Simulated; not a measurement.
Level of theory: DFT, PBE, scalar-relativistic, collinear spin; plane waves to 420 eV with PAW datasets, 10×10×10 k-mesh, Gaussian smearing of 0.05 eV. The datasets are the program's generated set soft_2.

The calculation on XNi, where X is one element, gave:

```
Space group                                           : Cmcm (No. 63)
Conventional cell                                     : a = 3.293 Å, b = 10.017 Å, c = 4.074 Å, α = 90.00°, β = 90.00°, γ = 90.00°
Volume                                                : 16.80 Å³/atom
Band gap                                              : zero (metallic)
Density of states at the Fermi level                  : 0.59 states/(eV·atom)
Magnetic state                                        : non-magnetic (the starting moments died out)
Site spin moments                                     : none
Bader charges                                         : X 1.32; Ni -1.32 e
Formation energy from the elements (0 K, uncorrected) : -0.48 eV/atom
```

Sites: X on 4c, Ni on 4c.

Task: Which element is X?
A. Y
B. Sr
C. Zr
D. Mo

Result: C. X is Zr, so the compound is ZrNi.

The start was a prototype's sites filled with these elements; the Crystallography Open Database holds the compound in this structure.

Cost: the run behind this (4 atoms in its input, 2 SCF iterations) took 2.1 min of wall time on 2 threads of Intel Xeon Platinum 8175M (Skylake/Cascade Lake), with a peak memory of 2 GiB. Launch command: `dft run input.yaml --threads 2 --pin off --max-ram 2662MiB --backend cpu --events-out ev --progress --plain --runs-dir out`. The host was shared, and the program was a development build.
